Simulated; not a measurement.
# Rb$_{2}$TiCl$_{6}$: reading a single point

```xyz
9
Lattice="0.0000 5.0849 5.0849 5.0849 0.0000 5.0849 5.0849 5.0849 0.0000" Properties=species:S:1:pos:R:3 pbc="T T T"
Ti    0.0000    0.0000    0.0000
Rb    2.5424    2.5424    2.5424
Rb    7.6273    7.6273    7.6273
Cl    2.3391    5.0849    5.0849
Cl    5.0849    2.3391    5.0849
Cl    7.8307    5.0849    5.0849
Cl    5.0849    7.8307    5.0849
Cl    5.0849    5.0849    2.3391
Cl    5.0849    5.0849    7.8307
```

Single point with PBE, no spin polarisation. Cutoff 420 eV, PAW datasets, 5×5×5 Γ-centred k mesh, fermi-dirac filling (width 0.1 eV).

(1) Is it stable against the elements?

(2) Metal or insulator? Give the gap.

(3) What do density and ELF say about some of the short contacts?

(4) Which atom feels the largest force, and which way?

Origin: a known structure type with other elements, at an estimated volume, so it need not be a known compound.

Results:

(1) -1.86 eV an atom against the elements' usual phases (free molecules for gases, crystals otherwise, with no correction for O₂ or N₂), so it is bound against them; other compounds may still compete. Relaxing would lower it.

(2) The gap is 2.24 eV, indirect (the least direct gap found is 2.25 eV). A semilocal functional usually gives too small a gap.

(3) Ti–Cl at 2.34 Å: least valence density 0.51 e/Å³ and ELF 0.25 there. Rb–Cl at 3.60 Å: least valence density 0.04 e/Å³ and ELF 0.02 there, a closed-shell (ionic or weak) contact. These are pseudo-fields; inside the PAW spheres they differ from the all-electron ones.

(4) The largest is on Cl5 (and as large on other atoms): 0.28 eV/Å, components (0.00, 0.28, 0.00). It makes 180° with the line to a nearest neighbour, Ti1 at 2.34 Å, pointing away from it.

Cost: the run behind this (9 atoms in its input) took 60 s of wall time on one thread (processor not recorded). The program was a development build.
